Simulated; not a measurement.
**Pt, A15: geometry optimisation**

Level of theory: DFT, BLYP, plane waves (420 eV) with PAW, scalar-relativistic. The PAW files were generated under PBE, with cores re-solved for the functional.

k-point mesh 5×5×5, Fermi-Dirac smearing 0.1 eV, no spin polarisation. Cell and atoms relax.

Starting structure:

```cif
data_structure
_symmetry_space_group_name_H-M 'P 1'
_symmetry_Int_Tables_number 1
_cell_length_a 4.9428
_cell_length_b 4.9428
_cell_length_c 4.9428
_cell_angle_alpha 90.000
_cell_angle_beta 90.000
_cell_angle_gamma 90.000
_cell_volume 120.76
loop_
_atom_site_label
_atom_site_type_symbol
_atom_site_fract_x
_atom_site_fract_y
_atom_site_fract_z
_atom_site_occupancy
Pt1 Pt 0.00000 0.00000 0.00000 1
Pt2 Pt 0.50000 0.50000 0.50000 1
Pt3 Pt 0.25000 0.00000 0.50000 1
Pt4 Pt 0.75000 0.00000 0.50000 1
Pt5 Pt 0.50000 0.25000 0.00000 1
Pt6 Pt 0.50000 0.75000 0.00000 1
Pt7 Pt 0.00000 0.50000 0.25000 1
Pt8 Pt 0.00000 0.50000 0.75000 1
```

**Question.** What cell does the relaxation end in?

**Answer.** Pm-3n with a = 5.172 Å; 17.29 Å³ per atom against 15.09 at the start (14.5 %).

**Question.** How much energy does the relaxation gain?

**Answer.** 210.1 meV per atom.

Timing: the BLYP relaxation behind this (8 atoms in its input) took 7 s on 4 threads of Arm Neoverse V2, with a peak memory of 0.57 GiB. Command: `dft run input.yaml --threads 4 --pin off --max-ram 8192MiB --backend cpu --events-out ev --progress --plain --runs-dir out`. The host was shared, so the time is rough. The program was a development build.
